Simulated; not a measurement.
# (110) slab of zincblende BeSe, 16.3 Å thick as cut, bare faces

PAW, plane waves, no spin–orbit coupling unless named; atoms relaxed with PBEsol, the curve by HSE06. The curve holds the local part of the PAW potentials, so its shape inside matter depends on the files.

```
Be Se
1.0
     2.56441   -2.56441    0.00000
     0.00000    0.00000    5.12882
   -20.73224  -20.73224    0.00000
Be Se
10 10
Cartesian
  -12.3345 -17.4627 0.0605
  -7.1600 -12.2888 0.0427
  -4.9025 -4.9034 4.8098
  -9.7270 -14.8556 0.0457
  -7.1677 -7.1680 0.0449
  -12.2753 -14.8392 2.6094
  -7.1516 -9.7162 2.6101
  -14.5405 -17.1041 2.2456
  -9.7188 -12.2830 2.6072
  -4.5443 -7.1089 2.6248
  -11.0146 -16.1430 1.3184
  -8.4435 -8.4437 1.3271
  -13.6620 -18.7900 1.2450
  -8.4420 -13.5706 1.3255
  -5.8785 -5.8788 1.3381
  -10.9995 -13.5637 3.8916
  -5.8640 -8.4287 3.8828
  -13.5646 -16.1284 3.9027
  -8.4367 -11.0011 3.8900
  -3.2165 -5.7818 3.8091
```

Planar mean of the electrostatic potential energy along the normal, from the vacuum level:

| z (Å) | v (eV) |
| --- | --- |
| 0.00 | 0.00 |
| 0.29 | 0.00 |
| 0.73 | 0.00 |
| 1.03 | 0.00 |
| 1.32 | 0.00 |
| 1.76 | 0.00 |
| 2.05 | 0.00 |
| 2.35 | 0.00 |
| 2.79 | 0.00 |
| 3.08 | 0.00 |
| 3.37 | 0.00 |
| 3.66 | -0.01 |
| 4.10 | -0.03 |
| 4.40 | -0.08 |
| 4.69 | -0.20 |
| 5.13 | -0.77 |
| 5.42 | -1.93 |
| 5.72 | -4.08 |
| 6.16 | -6.09 |
| 6.45 | -7.55 |
| 6.74 | -8.91 |
| 7.18 | -7.78 |
| 7.48 | -6.94 |
| 7.77 | -8.42 |
| 8.21 | -10.08 |
| 8.50 | -9.33 |
| 8.80 | -7.59 |
| 9.09 | -5.99 |
| 9.53 | -7.08 |
| 9.82 | -8.87 |
| 10.12 | -9.80 |
| 10.56 | -8.23 |
| 10.85 | -6.26 |
| 11.14 | -5.94 |
| 11.58 | -8.69 |
| 11.87 | -9.79 |
| 12.17 | -9.26 |
| 12.61 | -6.63 |
| 12.90 | -5.86 |
| 13.19 | -7.39 |
| 13.63 | -9.68 |
| 13.93 | -9.51 |
| 14.22 | -7.95 |
| 14.66 | -5.75 |
| 14.95 | -7.04 |
| 15.25 | -8.89 |
| 15.54 | -9.82 |
| 15.98 | -8.27 |
| 16.27 | -6.41 |
| 16.57 | -5.97 |
| 17.01 | -8.55 |
| 17.30 | -9.75 |
| 17.59 | -9.37 |
| 18.03 | -6.71 |
| 18.32 | -5.73 |
| 18.62 | -7.30 |
| 19.06 | -9.66 |
| 19.35 | -9.48 |
| 19.64 | -7.96 |
| 20.08 | -5.76 |
| 20.38 | -6.76 |
| 20.67 | -8.58 |
| 20.96 | -9.93 |
| 21.40 | -9.18 |
| 21.70 | -7.48 |
| 21.99 | -7.04 |
| 22.43 | -9.09 |
| 22.72 | -8.28 |
| 23.02 | -6.69 |
| 23.46 | -4.85 |
| 23.75 | -2.93 |
| 24.04 | -1.16 |
| 24.48 | -0.31 |
| 24.78 | -0.13 |
| 25.07 | -0.05 |
| 25.51 | -0.01 |
| 25.80 | -0.01 |
| 26.09 | 0.00 |
| 26.39 | 0.00 |
| 26.83 | 0.00 |
| 27.12 | 0.00 |
| 27.41 | 0.00 |
| 27.85 | 0.00 |
| 28.15 | 0.00 |
| 28.44 | 0.00 |
| 28.88 | 0.00 |
| 29.17 | 0.00 |

Task: How far below the vacuum level do the top filled and the lowest empty level lie, by each functional?

Result: PBEsol: 5.91 and 3.73 eV (gap 2.18 eV, a 6×4×1 mesh); HSE06: 6.50 and 3.35 eV (gap 3.15 eV, a 4×3×1 mesh). Either level can be a surface state and not a band edge of the crystal.

Wall time of the runs: PBEsol single point (2 atoms), 1 s on 7 threads; PBEsol relaxation (20 atoms), 4.9 s on one NVIDIA GB200 GPU, with 8 threads; HSE06 single point (2 runs, 2 to 20 atoms), 10 s to 2.6 min each on 7 to 8 threads, plus one NVIDIA GB200 GPU for one of the runs. They ran on 7 to 8 threads of Arm Neoverse V2 (where recorded), plus one NVIDIA GB200 GPU for 2 of the runs. Each time covers all that its run computed. Some hosts were shared with other jobs. The program was a development build.
